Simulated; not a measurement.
Input

```yaml
crystal:
  lattice:
    - [0.0, 3.1840699465, 3.1840699465]
    - [3.1840699465, 0.0, 3.1840699465]
    - [3.1840699465, 3.1840699465, 0.0]
  atoms:
    - { symbol: Sr, position: [0.0, 0.0, 0.0] }
hamiltonian:
  xc: revpbe
  pseudopotentials:
    kind: paw
    paw:
      Sr: "pseudopotentials/Sr.paw"
basis:
  ecutwfc: 420
  fft_grid_basis: typed
kpoints:
  mp_grid: { grid: [15, 15, 15], shift: [0, 0, 0] }
magnetization:
  spin_polarized: false
scf:
  occupations: { method: fermi_dirac, width: 0.1 }
output:
  stress: true
```

Output

```
Engine: dft, x86_64-unknown-linux-gnu
Pseudopotentials: kind: paw
Pseudopotential: Sr, paw, valence charge 10, recommended cutoff 420 eV (normal) 
Functional definition: revPBE
  parameter kappa = 1.245
  parameter beta = 0.06672455060314922
  exchange = pbe_x(kappa = kappa, mu = beta*pi^2/3)
  correlation = pbe_c(beta = beta)
Crystal: 1 atoms, lattice volume = 64.562 Å³
Basis set: ecut = 420 eV, 1243 PW (Γ)
Bands: 9, of which v1, the nominal top of the filled ones, is band 5 counted from 1 (4 counted from 0)
Symmetry: 48 space group operations
Space group: Fm-3m (ITA 225), of the structure as read, at distance tolerance 4.0e-5 Å
k-points: 120 of 3375
Non-local potential: Sr, projectors of the file, l = 0: 3, l = 1: 2, l = 2: 2
PAW form: soft (Blöchl's): semilocal exchange-correlation on the pseudo side does not see the compensation charge
PAW frozen core: Sr, regenerated for the run's functional, and the local potential with it (the file was generated under x = pbe(κ = 0.804, μ = 0.2195149727645171), c = pbe(β = 0.06672455060314922))
PAW one-centre angular grid: Sr, 110 points (default); XC on 64 Gauss nodes
Initial density: superposition of atomic densities (neutral atoms: chi_scale 0, normalization atom), corrected by the library's trained network
Initial wavefunctions: pseudopotential atomic-orbital guess
Functional: x = revpbe(κ = 1.245, μ = 0.2195149727645171), c = pbe(β = 0.06672455060314922)
SCF iter   1: F=—  HF=-3549.069276 eV  |F-HF|=—  |Δ(HF+E_count)|=         —  Δρ=1.16e-3  dr2=8.37e-4  ethr=1.77e-3  ⟨swp⟩=7.1  Hψ=9584  notcnv=0
SCF iter   2: F=—  HF=-3549.070390 eV  |F-HF|=—  |Δ(HF+E_count)|=   1.11e-3  Δρ=8.37e-4  dr2=4.54e-4  ethr=8.37e-6  ⟨swp⟩=2.6  Hψ=2666  notcnv=0
SCF iter   3: F=—  HF=-3549.070784 eV  |F-HF|=—  |Δ(HF+E_count)|=   3.94e-4  Δρ=2.40e-4  dr2=4.55e-5  ethr=4.54e-6  ⟨swp⟩=2.3  Hψ=1349  notcnv=0
SCF iter   4: F=—  HF=-3549.070783 eV  |F-HF|=—  |Δ(HF+E_count)|=   1.30e-6  Δρ=1.90e-4  dr2=1.50e-5  ethr=4.55e-7  ⟨swp⟩=1.0  Hψ=1082  notcnv=0
SCF iter   5: F=—  HF=-3549.070781 eV  |F-HF|=—  |Δ(HF+E_count)|=   2.24e-6  Δρ=1.75e-5  dr2=1.96e-7  ethr=1.50e-7  ⟨swp⟩=2.0  Hψ=1211  notcnv=0
SCF iter   6: F=-3549.070781 eV  HF=-3549.070781 eV  |F-HF|=7.73e-9  |Δ(HF+E_count)|=   2.12e-7  Δρ=5.06e-6  dr2=8.58e-9  ethr=1.00e-9  ⟨swp⟩=5.2  Hψ=4019  notcnv=0
SCF 1 converged in 6 iterations: F = -3549.070781 eV  dr2 = 8.58e-9
SCF converged after 6 iterations
Free energy (F): -3549.070781 eV
Harris-Foulkes:  -3549.070781 eV  (|F-HF|=7.73e-9)
Internal energy: -3549.025045 eV  (E = F + TS)
E sigma→0 (E₀):  -3549.047913 eV
Entropy (-TS):   -0.045736 eV (-45.736 meV/atom)
Fermi energy:    4.075411 eV
--- Per-component energies (eV) ---
  E_band       = -148.565698
  E_kinetic    = 240.321550
  E_local      = -813.326757  (includes V_loc(G=0)·N_el)
  E_nonlocal   = 201.951694
  E_hartree    = 210.602123
  E_xc         = -171.108354
  E_vxc        = -158.538516  (∫ρ·V_xc dr)
  E_paw        = -2699.052536  (= ΣΔE_a)
  E_vpaw       = -40.177056  (= ΣTr[D̂ρ^β])
  E_aug_tail   = -0.000001  (compensation charges beyond the density's cutoff)
  E_ewald      = -518.364778
  E_core_change = -0.047986  (= ΣΔE_core)
  E_smearing   = -0.045736  (= −TS)
  E_closure    = 0.000000  (closes the sum)
  Σ components = -3549.070781   (vs F -3549.070781, Δ=0.00e0)
--- Stress (GPa, compression-positive) ---
       -1.037196       0.000000      -0.000000
        0.000000      -1.037196      -0.000000
        0.000000       0.000000      -1.037196
  P = ⅓ Tr σ = -1.0372 GPa (-10.372 kbar)
```

Run time: the revPBE equation of state behind this took 5 s on 2 threads (processor not recorded). The program was a development build.
